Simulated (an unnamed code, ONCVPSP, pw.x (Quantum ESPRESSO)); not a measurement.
# Equation-of-state test of one ONCV potential (magnesium)

- Element: magnesium (Mg)
- Generator: ONCVPSP 4.0.1
- Type: optimised norm-conserving Vanderbilt (ONCV)
- Functional: PBE
- Relativity: scalar-relativistic
- Frozen core: [Ne]
- Valence charge: 2
- Reference configuration: 3s1 3p1
- Partial waves: 3s: rc 2.40 bohr, ncon 4, nbas 8, qcut 3.3 1/bohr, 2 projectors, debl 1 Ha; 3p: rc 2.20 bohr, ncon 4, nbas 8, qcut 3.8 1/bohr, 2 projectors, debl 1.3 Ha; d scattering state at 0.03 Ha: rc 1.85 bohr, ncon 5, nbas 9, qcut 5.1 1/bohr, 2 projectors, debl 3.5 Ha
- Local potential: polynomial inside 1.30 bohr (lpopt 5, dvloc0 0 Ha)
- Core correction: Teter function fitted to the true core (icmod 2), fcfact 0.4

Crystal test: bcc Mg in pw.x 7.5, no spin, 13³ k-points, Fermi–Dirac smearing 0.01 Ry, cutoffs 50/200 Ry. The reference is all-electron LAPW (unnamed code) with the same functional, mesh and smearing; V0 and B0 come from Birch–Murnaghan fits to the pressures at five volumes. Errors are pseudo minus all-electron; Δ is the rms difference of the E(V) curves that follow from these fits, minima aligned, over ±6 % about the mean V0. Mesh and smearing are coarse, so the numbers serve the comparison and aren't converged zero-temperature values; the lattice is a test structure that the element need not adopt.

```csv
V (Å³/atom),P all-electron (GPa),P pseudo (GPa)
21.727,2.20,1.69
22.298,1.13,0.68
22.870,0.19,-0.21
23.442,-0.65,-1.00
24.014,-1.38,-1.69
```

All-electron: a0 = 3.583 Å (V0 = 22.99 Å³/atom), B0 = 34.7 GPa.

Pseudopotential: mean pressure error (GPa): -0.41; a0 (Å): 3.569; a0 error (%): -0.39; B0 error (%): -1.2; Δ (meV/atom): 2.0.

Task: At the middle volume, how do free energy and pressure move when the wave cutoff is lowered (ecutrho kept at four times it)?

Result:

```json
{"cutoff (Ry)": "22", "shift of F (meV/atom)": "+2.3", "shift of P (GPa)": "+0.02"}
{"cutoff (Ry)": "30", "shift of F (meV/atom)": "+1.2", "shift of P (GPa)": "+0.02"}
{"cutoff (Ry)": "40", "shift of F (meV/atom)": "+0.8", "shift of P (GPa)": "+0.00"}
```

The run at the middle volume (84 k-points, 5 iterations) took about 16 s on one core of a shared host (Intel(R) Xeon(R) Processor @ 2.60GHz, 24 threads, 31 GiB, load 15).
